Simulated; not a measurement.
The computed numbers are results of PBE, scalar-relativistic (no spin polarisation) in a plane-wave PAW code at 420 eV, 10×10×10 k-mesh, Gaussian smearing of 0.05 eV. The datasets are the program's generated set soft_2.

A compound LuX has these computed properties.

```
Space group                                           : Fm-3m (No. 225)
Conventional cell                                     : a = 6.230 Å, b = 6.230 Å, c = 6.230 Å, α = 90.00°, β = 90.00°, γ = 90.00°
Volume                                                : 30.23 Å³/atom
Band gap                                              : zero (metallic)
Density of states at the Fermi level                  : 0.13 states/(eV·atom)
Bader charges                                         : Lu 1.53; X -1.53 e
f electrons (orthogonalised atomic orbitals)          : Lu 14.00
Formation energy from the elements (0 K, uncorrected) : -0.71 eV/atom
Bulk modulus (Birch–Murnaghan)                        : 55 GPa
Pressure derivative B0′                               : 4.9
```

Sites: Lu on 4b, X on 4a.

Q: Which element is X?
A. Tl
B. Pb
C. Bi
D. At

A: C. X is Bi, so the compound is LuBi.

The cell was built from a prototype; rock salt is the usual structure of such lanthanide and actinide compounds.

Scalar-relativistic only: spin–orbit splittings of the heavy atoms' levels are missing.

Time and hardware: 8 of the runs behind this (PBE single point; inputs of 2 atoms) took 1.9 to 13 s of wall time each (median 2.1 s), on 2 threads of Arm Neoverse V2. Launch command: `dft run input.yaml --threads 2 --pin off --max-ram 2662MiB --backend cpu --events-out ev --progress --plain --runs-dir out`. The hosts were shared with other jobs. The program was a development build.
